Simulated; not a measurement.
## Two states of NaFeF2

```xyz
4
Lattice="3.0208 0.0000 0.0000 -1.4861 2.7387 0.0000 0.0000 0.0000 20.7392" Properties=species:S:1:pos:R:3 pbc="T T T"
Na    2.8698    0.1671    8.5000
Fe   -0.0133    1.6250   11.3293
F     1.4696    2.4550   12.2392
F     1.4194    0.7280   10.3337
```

The numbers come from plane-wave PAW DFT: PBE, dipole correction along c, 420 eV, 7×7×1 (shifted by 0.5, 0, 0 steps) k points, fermi-dirac occupations (width 0.019 eV). Nothing was relaxed.

State A: Fe2 up (collinear spin). State B: no moments (no spin polarisation).

Question: Which state is lower, and how do they differ?

Answer: State A is lower by 276.1 meV an atom at zero smearing.

```
state  free energy (meV/atom)  largest moment in a small sphere (μB)  net moment (μB/cell)  gap on mesh (eV)  pressure (GPa)  largest force (eV/Å)
    A                     0.0                                   3.10                  3.65             metal             5.3                  2.09
    B                   275.9                                   0.00                  0.00             metal             1.6                  0.85
```

Origin: a slab in vacuum, so it need not be a known compound. Caveats: the exchange-correlation potential is rough where the density is thin; semilocal functionals often miss the gap of such magnets; the k mesh is coarse if the cell is a metal; atoms or cell far from equilibrium; stress is the mean over slab and vacuum; odd electron count without spin polarisation, so a magnetic state may lie lower.

Timing: of two timed runs behind this (inputs of 4 atoms), the shorter took 50 s of wall time and the longer 78 s, on one thread of Arm Neoverse V1. Launch command: `dft run input.yaml --threads 1 --pin off --max-ram 2560MiB --backend cpu --events-out ev --progress --plain --runs-dir out`. The hosts were shared with other jobs. The program was a development build.
